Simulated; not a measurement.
# Calculated with an electronic-structure code: SbAuS, relaxation

Launch command:

```bash
dft run input.yaml --threads 2 --pin off --max-ram 3584MiB --backend cpu --events-out ev --progress --plain --runs-dir out
```

Input:

```yaml
crystal:
  lattice:
    - [5.038187, 0.0, 0.0]
    - [0.0, 6.050374, 0.0]
    - [0.0, 0.0, 3.730306]
  atoms:
    - { symbol: Au, position: [0.2806, 0.0, 0.0] }
    - { symbol: Au, position: [0.7194, 0.5, 0.5] }
    - { symbol: Sb, position: [0.0412, 0.374, 0.0] }
    - { symbol: Sb, position: [0.9588, 0.874, 0.5] }
    - { symbol: S, position: [0.454, 0.6337, 0.0] }
    - { symbol: S, position: [0.546, 0.1337, 0.5] }
  symmetry: { tolerance: 0.0003 }
kpoints:
  mp_grid: { grid: [5, 5, 7], shift: [0, 0, 0] }
magnetization:
  spin_polarized: false
scf:
  occupations: { method: gaussian, width: 0.0717 }
  lower_state_search: "off"
hamiltonian:
  pseudopotentials: { kind: paw }
  xc: r2scan
basis:
  ecutwfc: 500
  fft_grid_basis: typed
relax:
  max_steps: 80
  cell: { p_target: 0.0 }
  f_tol: 0.03
output:
  forces: true
  stress: true
  eigenvalues: true
  bader: true
  populations: true
  elf: true
  write_potential: true
  volumetric_format: npy
  dos:
    e_range: [-12, 8]
    de: 0.05
    projected: { site_lists: { Au: [Au], S: [S], Sb: [Sb] } }
  write_density: true
checkpoint:
  read: saved_state
```

Origin of the cell: a known structure type with other elements, at an estimated volume, so it need not be a known compound.

The saved state is a converged single point of the same cell.

Steps («new basis» is an SCF on plane waves selected anew at the same cell):

```
step  ΔF (meV/atom)  max force component (eV/Å)  P (GPa)  volume (Å³)  SCF iterations   step was
   1            0.0                       1.118    29.11       113.71               7   accepted
   2         -316.3                       0.695     7.05       129.77               9   accepted
   3         -376.4                       0.539     2.74       135.97               8   accepted
   4         -393.1                       0.372    -0.10       140.81               7   accepted
   5         -405.0                       0.263    -0.04       141.94               7   accepted
   6         -416.3                       0.120     0.38       141.61               6   accepted
   7         -431.1                       0.104     1.53       141.90               7   accepted
   8         -439.9                       0.113     0.97       144.35               7   accepted
   9         -444.9                       0.152     0.03       147.09               7   accepted
  10         -446.0                       0.044    -0.12       147.22               7   accepted
  11         -446.1                       0.020     0.12       146.62               6   accepted
  12         -446.2                       0.011    -0.05       146.82               7   accepted
  13         -446.2                       0.003     0.00       146.81               6   accepted
  14         -451.3                       0.005     0.30       146.81               8  new basis
  15         -453.0                       0.034     0.04       148.53               6   accepted
  16         -455.2                       0.037     0.12       149.81               6   accepted
  17         -456.4                       0.031     0.17       151.16               7   accepted
  18         -455.2                       0.101    -0.66       154.23               7   rejected
  19         -456.6                       0.009     0.02       151.83              10   accepted
  20         -456.7                       0.014     0.02       152.15               7   accepted
  21         -457.1                       0.016    -0.01       152.68               7   accepted
  22         -458.0                       0.051    -0.07       153.75               8   accepted
  23         -458.1                       0.045     0.09       154.45               7   accepted
  24         -458.2                       0.012    -0.03       154.69               6   accepted
  25         -458.3                       0.004     0.01       154.55               6   accepted
  26         -458.7                       0.004     0.01       154.55               8  new basis
```

Step 1, with forces in eV/Å:

```xyz
6
Lattice="5.038 0.000 0.000 0.000 6.050 0.000 0.000 0.000 3.730" Properties=species:S:1:pos:R:3:forces:R:3 pbc="T T T" step=1
Au    1.414    0.000    0.000    0.224    0.074    0.000
Au    3.624    3.025    1.865   -0.224    0.074    0.000
Sb    0.208    2.263    0.000    1.118    0.696    0.000
Sb    4.831    5.288    1.865   -1.118    0.696    0.000
S     2.287    3.834    0.000   -1.071   -0.769    0.000
S     2.751    0.809    1.865    1.071   -0.769    0.000
```

Step 2, with forces in eV/Å:

```xyz
6
Lattice="5.245 0.000 0.000 0.000 6.324 0.000 0.000 0.000 3.912" Properties=species:S:1:pos:R:3:forces:R:3 pbc="T T T" step=2
Au    1.505   -0.008    0.000   -0.526    0.238    0.000
Au    3.740    3.154    1.956    0.526    0.238    0.000
Sb    0.269    2.405    0.000    0.345    0.427    0.000
Sb    4.976    5.568    1.956   -0.345    0.427    0.000
S     2.342    3.976    0.000   -0.695   -0.665    0.000
S     2.903    0.814    1.956    0.695   -0.665    0.000
```

Step 3, with forces in eV/Å:

```xyz
6
Lattice="5.328 0.000 0.000 0.000 6.367 0.000 0.000 0.000 4.008" Properties=species:S:1:pos:R:3:forces:R:3 pbc="T T T" step=3
Au    1.530    0.008    0.000   -0.539    0.279    0.000
Au    3.798    3.191    2.004    0.539    0.279    0.000
Sb    0.287    2.486    0.000   -0.096   -0.118    0.000
Sb    5.041    5.669    2.004    0.096   -0.118    0.000
S     2.284    3.923    0.000   -0.060   -0.162    0.000
S     3.045    0.739    2.004    0.060   -0.162    0.000
```

Step 4, with forces in eV/Å:

```xyz
6
Lattice="5.345 0.000 0.000 0.000 6.505 0.000 0.000 0.000 4.050" Properties=species:S:1:pos:R:3:forces:R:3 pbc="T T T" step=4
Au    1.468    0.005    0.000   -0.372    0.185    0.000
Au    3.877    3.257    2.025    0.372    0.185    0.000
Sb    0.323    2.538    0.000   -0.111   -0.004    0.000
Sb    5.022    5.791    2.025    0.111   -0.004    0.000
S     2.309    4.011    0.000   -0.129   -0.181    0.000
S     3.036    0.759    2.025    0.129   -0.181    0.000
```

Step 5, with forces in eV/Å:

```xyz
6
Lattice="5.204 0.000 0.000 0.000 6.742 0.000 0.000 0.000 4.046" Properties=species:S:1:pos:R:3:forces:R:3 pbc="T T T" step=5
Au    1.359    0.071    0.000    0.134   -0.054    0.000
Au    3.845    3.442    2.023   -0.134   -0.054    0.000
Sb    0.285    2.585    0.000   -0.066    0.263    0.000
Sb    4.919    5.955    2.023    0.066    0.263    0.000
S     2.180    4.138    0.000    0.218   -0.210    0.000
S     3.024    0.767    2.023   -0.218   -0.210    0.000
```

Step 6, with forces in eV/Å:

```xyz
6
Lattice="5.189 0.000 0.000 0.000 6.841 0.000 0.000 0.000 3.989" Properties=species:S:1:pos:R:3:forces:R:3 pbc="T T T" step=6
Au    1.348    0.087    0.000    0.059    0.007    0.000
Au    3.842    3.508    1.994   -0.059    0.007    0.000
Sb    0.306    2.652    0.000   -0.088    0.114    0.000
Sb    4.883    6.073    1.994    0.088    0.114    0.000
S     2.240    4.154    0.000    0.019   -0.120    0.000
S     2.949    0.734    1.994   -0.019   -0.120    0.000
```

Step 7, with forces in eV/Å:

```xyz
6
Lattice="5.100 0.000 0.000 0.000 7.131 0.000 0.000 0.000 3.902" Properties=species:S:1:pos:R:3:forces:R:3 pbc="T T T" step=7
Au    1.322    0.154    0.000   -0.060   -0.024    0.000
Au    3.777    3.720    1.951    0.060   -0.024    0.000
Sb    0.290    2.783    0.000   -0.104   -0.072    0.000
Sb    4.810    6.349    1.951    0.104   -0.072    0.000
S     2.232    4.250    0.000   -0.027    0.095    0.000
S     2.868    0.684    1.951    0.027    0.095    0.000
```

Step 8, with forces in eV/Å:

```xyz
6
Lattice="5.017 0.000 0.000 0.000 7.428 0.000 0.000 0.000 3.873" Properties=species:S:1:pos:R:3:forces:R:3 pbc="T T T" step=8
Au    1.281    0.194    0.000   -0.048   -0.112    0.000
Au    3.736    3.908    1.937    0.048   -0.112    0.000
Sb    0.272    2.889    0.000    0.046    0.016    0.000
Sb    4.746    6.603    1.937   -0.046    0.016    0.000
S     2.202    4.402    0.000   -0.113    0.097    0.000
S     2.816    0.688    1.937    0.113    0.097    0.000
```

Step 9, with forces in eV/Å:

```xyz
6
Lattice="4.902 0.000 0.000 0.000 7.730 0.000 0.000 0.000 3.882" Properties=species:S:1:pos:R:3:forces:R:3 pbc="T T T" step=9
Au    1.229    0.144    0.000   -0.047    0.042    0.000
Au    3.673    4.009    1.941    0.047    0.042    0.000
Sb    0.328    3.018    0.000   -0.152   -0.052    0.000
Sb    4.574    6.883    1.941    0.152   -0.052    0.000
S     2.165    4.627    0.000    0.030    0.010    0.000
S     2.736    0.762    1.941   -0.030    0.010    0.000
```

Step 10, with forces in eV/Å:

```xyz
6
Lattice="4.933 0.000 0.000 0.000 7.699 0.000 0.000 0.000 3.876" Properties=species:S:1:pos:R:3:forces:R:3 pbc="T T T" step=10
Au    1.247    0.163    0.000    0.044    0.019    0.000
Au    3.686    4.012    1.938   -0.044    0.019    0.000
Sb    0.292    3.001    0.000    0.006   -0.017    0.000
Sb    4.641    6.850    1.938   -0.006   -0.017    0.000
S     2.157    4.595    0.000    0.020   -0.002    0.000
S     2.777    0.745    1.938   -0.020   -0.002    0.000
```

Step 11, with forces in eV/Å:

```xyz
6
Lattice="4.917 0.000 0.000 0.000 7.713 0.000 0.000 0.000 3.866" Properties=species:S:1:pos:R:3:forces:R:3 pbc="T T T" step=11
Au    1.257    0.166    0.000   -0.014   -0.020    0.000
Au    3.660    4.022    1.933    0.014   -0.020    0.000
Sb    0.285    3.001    0.000   -0.018    0.007    0.000
Sb    4.632    6.857    1.933    0.018    0.007    0.000
S     2.141    4.605    0.000   -0.014    0.013    0.000
S     2.776    0.749    1.933    0.014    0.013    0.000
```

Step 14, with forces in eV/Å:

```xyz
6
Lattice="4.922 0.000 0.000 0.000 7.711 0.000 0.000 0.000 3.868" Properties=species:S:1:pos:R:3:forces:R:3 pbc="T T T" step=14
Au    1.265    0.163    0.000   -0.001   -0.002    0.000
Au    3.657    4.019    1.934    0.001   -0.002    0.000
Sb    0.277    3.002    0.000   -0.001    0.005    0.000
Sb    4.645    6.857    1.934    0.001    0.005    0.000
S     2.136    4.605    0.000    0.001   -0.002    0.000
S     2.787    0.750    1.934   -0.001   -0.002    0.000
```

Step 15, with forces in eV/Å:

```xyz
6
Lattice="4.891 0.000 0.000 0.000 7.870 0.000 0.000 0.000 3.859" Properties=species:S:1:pos:R:3:forces:R:3 pbc="T T T" step=15
Au    1.263    0.161    0.000   -0.010   -0.024    0.000
Au    3.629    4.096    1.929    0.010   -0.024    0.000
Sb    0.277    3.071    0.000   -0.034    0.000    0.000
Sb    4.614    7.006    1.929    0.034    0.000    0.000
S     2.113    4.698    0.000    0.024    0.024    0.000
S     2.778    0.764    1.929   -0.024    0.024    0.000
```

Step 16, with forces in eV/Å:

```xyz
6
Lattice="4.843 0.000 0.000 0.000 8.062 0.000 0.000 0.000 3.837" Properties=species:S:1:pos:R:3:forces:R:3 pbc="T T T" step=16
Au    1.262    0.150    0.000    0.037   -0.014    0.000
Au    3.581    4.181    1.918   -0.037   -0.014    0.000
Sb    0.273    3.153    0.000    0.000   -0.003    0.000
Sb    4.570    7.185    1.918    0.000   -0.003    0.000
S     2.078    4.821    0.000    0.020    0.018    0.000
S     2.765    0.790    1.918   -0.020    0.018    0.000
```

Step 17, with forces in eV/Å:

```xyz
6
Lattice="4.800 0.000 0.000 0.000 8.266 0.000 0.000 0.000 3.810" Properties=species:S:1:pos:R:3:forces:R:3 pbc="T T T" step=17
Au    1.277    0.138    0.000    0.031   -0.015    0.000
Au    3.523    4.271    1.905   -0.031   -0.015    0.000
Sb    0.262    3.240    0.000    0.018    0.005    0.000
Sb    4.537    7.373    1.905   -0.018    0.005    0.000
S     2.033    4.951    0.000   -0.009    0.010    0.000
S     2.767    0.818    1.905    0.009    0.010    0.000
```

Step 21, with forces in eV/Å:

```xyz
6
Lattice="4.794 0.000 0.000 0.000 8.424 0.000 0.000 0.000 3.780" Properties=species:S:1:pos:R:3:forces:R:3 pbc="T T T" step=21
Au    1.331    0.121    0.000    0.003    0.003    0.000
Au    3.463    4.333    1.890   -0.003    0.003    0.000
Sb    0.234    3.313    0.000   -0.011   -0.016    0.000
Sb    4.560    7.525    1.890    0.011   -0.016    0.000
S     1.979    5.055    0.000    0.005    0.013    0.000
S     2.815    0.843    1.890   -0.005    0.013    0.000
```

Step 22, with forces in eV/Å:

```xyz
6
Lattice="4.753 0.000 0.000 0.000 8.627 0.000 0.000 0.000 3.749" Properties=species:S:1:pos:R:3:forces:R:3 pbc="T T T" step=22
Au    1.354    0.103    0.000   -0.016    0.025    0.000
Au    3.399    4.417    1.875    0.016    0.025    0.000
Sb    0.226    3.397    0.000   -0.009    0.026    0.000
Sb    4.526    7.710    1.875    0.009    0.026    0.000
S     1.928    5.194    0.000   -0.029   -0.051    0.000
S     2.824    0.880    1.875    0.029   -0.051    0.000
```

Step 23, with forces in eV/Å:

```xyz
6
Lattice="4.715 0.000 0.000 0.000 8.765 0.000 0.000 0.000 3.737" Properties=species:S:1:pos:R:3:forces:R:3 pbc="T T T" step=23
Au    1.387    0.103    0.000    0.026    0.020    0.000
Au    3.328    4.485    1.869   -0.026    0.020    0.000
Sb    0.184    3.453    0.000    0.045    0.017    0.000
Sb    4.531    7.836    1.869   -0.045    0.017    0.000
S     1.862    5.277    0.000   -0.010   -0.037    0.000
S     2.853    0.894    1.869    0.010   -0.037    0.000
```

Step 26, with forces in eV/Å:

```xyz
6
Lattice="4.724 0.000 0.000 0.000 8.718 0.000 0.000 0.000 3.753" Properties=species:S:1:pos:R:3:forces:R:3 pbc="T T T" step=26
Au    1.373    0.106    0.000    0.001    0.001    0.000
Au    3.351    4.465    1.876   -0.001    0.001    0.000
Sb    0.197    3.437    0.000    0.004   -0.001    0.000
Sb    4.528    7.796    1.876   -0.004   -0.001    0.000
S     1.886    5.242    0.000   -0.003    0.000    0.000
S     2.838    0.883    1.876    0.003    0.000    0.000
```

```
Free energy lowered by  : 458.7 meV/atom
Volume change           : 35.92 %
Final pressure          : 0.01 GPa
Relaxation steps listed : 26
```

Caveats: no dispersion correction, so spacings can come out too large where layers or molecules are weakly bound; no spin-orbit coupling, though heavy elements are present; the relaxation held the start's symmetry, so the end may be a saddle point.

The run took 17 min on 2 threads of Arm Neoverse V1, with other jobs on the host, peak memory 0.82 GiB, from a saved density.
